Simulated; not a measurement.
MgBr2, CdI2 type, relaxed with r2SCAN+rVV10. Space group P-3m1 (No. 164), trigonal; a = 3.827 Å, c = 6.269 Å in the conventional setting, 26.51 Å³ an atom. Mg has 6 Br at 2.67 Å; Br has 3 Mg at 2.67 Å.

The axes x, y and z are those of this cell:
```
Mg Br
1.0
     3.82742    0.00000    0.00000
    -1.91371    3.31464    0.00000
     0.00000    0.00000    6.26934
Mg Br
1 2
Direct
  0.00000 0.00000 0.00000
  0.33333 0.66667 0.23923
  0.66667 0.33333 0.76077
```

Unstrained: The PBE gap is direct at Γ: 4.363 eV. r2SCAN gives a direct gap of 5.203 eV at Γ. HSE06 gives a direct gap of 5.584 eV at Γ. Meshes: PBE 12×12×4, r2SCAN 12×12×4, HSE06 6×6×4. Strains are changes of length per length, and xy shears are angles. After each strain the atoms were relaxed again with r2SCAN+rVV10 within the symmetry that the strain leaves, so tilts or polar shifts that break it weren't tested; points keep the names that they have in the unstrained zone. Calculated for a static, non-magnetic cell.

**Question.** Apply xy shear, engineering strain (angle) -4.82 %. How far does the gap move, against the unstrained cell?

**Answer.** PBE: the gap goes from 4.363 to 4.331 eV (-0.032 eV). r2SCAN: the gap goes from 5.203 to 5.169 eV (-0.034 eV). HSE06: the gap goes from 5.584 to 5.549 eV (-0.035 eV).

**Question.** Apply isotropic +4.71 % on every length. How far does the gap move, against the unstrained cell?

**Answer.** PBE: the gap goes from 4.363 to 4.007 eV (-0.356 eV); least and direct gap lie within 0.04 eV, so its kind isn't settled. r2SCAN: the gap goes from 5.203 to 4.801 eV (-0.402 eV); least and direct gap lie within 0.04 eV, so its kind isn't settled. HSE06: the gap goes from 5.584 to 5.207 eV (-0.377 eV).

**Question.** Apply biaxial +2.05 % in x and y, z held. How far does the gap move, against the unstrained cell?

**Answer.** PBE: the gap goes from 4.363 to 4.127 eV (-0.236 eV). r2SCAN: the gap goes from 5.203 to 4.946 eV (-0.257 eV). HSE06: the gap goes from 5.584 to 5.335 eV (-0.249 eV).

The runs are scalar-relativistic, without spin-orbit coupling.

The meshes of the hybrids are coarse, so their gaps aren't converged to the digits shown.

Wall times with 3 atoms in the input: PBE single point (4 runs), 1.6 to 5.7 s each; r2SCAN single point (4 runs), 3.9 to 14 s each; HSE06 single point (4 runs), 35 s to 2.2 min each. They ran on 2 to 4 threads (processor not recorded). This isn't a like-for-like benchmark. The program was a development build.
